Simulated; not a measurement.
Level of theory: DFT PBE, scalar-relativistic, plane waves, PAW. All cells share a 420 eV cutoff and Γ-centred k meshes spaced at most about 0.3 Å⁻¹ (about 0.25 or finer for metals, 2π included). No spin polarisation.

All energies are static (0 K, no zero-point motion).

Two relaxed structures of SnAs₂:

A.

```cif
data_structure
_symmetry_space_group_name_H-M 'R3m:H'
_symmetry_Int_Tables_number 160
_cell_length_a 3.6113
_cell_length_b 3.6113
_cell_length_c 19.2202
_cell_angle_alpha 90.000
_cell_angle_beta 90.000
_cell_angle_gamma 120.000
_cell_volume 217.08
loop_
_atom_site_label
_atom_site_type_symbol
_atom_site_symmetry_multiplicity
_atom_site_Wyckoff_symbol
_atom_site_fract_x
_atom_site_fract_y
_atom_site_fract_z
_atom_site_occupancy
Sn1 Sn 3 a 0.00000 0.00000 0.00172 1
As1 As 3 a 0.66667 0.33333 0.12708 1
As2 As 3 a 0.33333 0.66667 0.20450 1
```

B.

```cif
data_structure
_symmetry_space_group_name_H-M 'I4/mmm'
_symmetry_Int_Tables_number 139
_cell_length_a 3.5741
_cell_length_b 3.5741
_cell_length_c 10.6195
_cell_angle_alpha 90.000
_cell_angle_beta 90.000
_cell_angle_gamma 90.000
_cell_volume 135.65
loop_
_atom_site_label
_atom_site_type_symbol
_atom_site_symmetry_multiplicity
_atom_site_Wyckoff_symbol
_atom_site_fract_x
_atom_site_fract_y
_atom_site_fract_z
_atom_site_occupancy
Sn1 Sn 2 a 0.00000 0.00000 0.00000 1
As1 As 4 e 0.00000 0.00000 0.30060 1
```

**Question.** Which form is favoured at zero pressure, and by what margin per atom?

**Answer.** A is lower, by 62 meV/atom. A has space group R3m (No. 160), 24.1 Å³/atom and no gap on its mesh; B has the MoSi2 (C11b) type, space group I4/mmm (No. 139), 22.6 Å³/atom and no gap. Counting As atoms around Sn (those within 1.25 times the shortest such distance or 1.15 times the sum of covalent radii; the shortest distance is added where it is long for a bond), A has Sn 6 from 3.2 Å and B has Sn 10 from 3.2 Å. A holds As–As nets (shortest 2.56 Å); in B the shortest As–As distance is 2.75 Å, near bonding range too. The lower one is the more open, so pressure narrows the difference. Even the lower one lies +0.12 eV/atom against the reference forms of the elements (uncorrected), so neither is stable at this level. In A, Sn is surrounded by 6 As at 3.19–3.26 Å and 6 Sn at 3.61 Å; As on its first site is surrounded by 3 As at 2.56 Å and 3 Sn at 3.19 Å; As on its second site has 3 As at 2.56 Å and 3 Sn at 3.26 Å. In B, Sn has 10 As at 3.19–3.30 Å and 4 Sn at 3.57 Å; As has 4 As at 2.75 Å, 5 Sn at 3.19–3.30 Å and 4 As at 3.57 Å. Both come from invented guesses.

Cells relaxed within their symmetry can be saddle points.
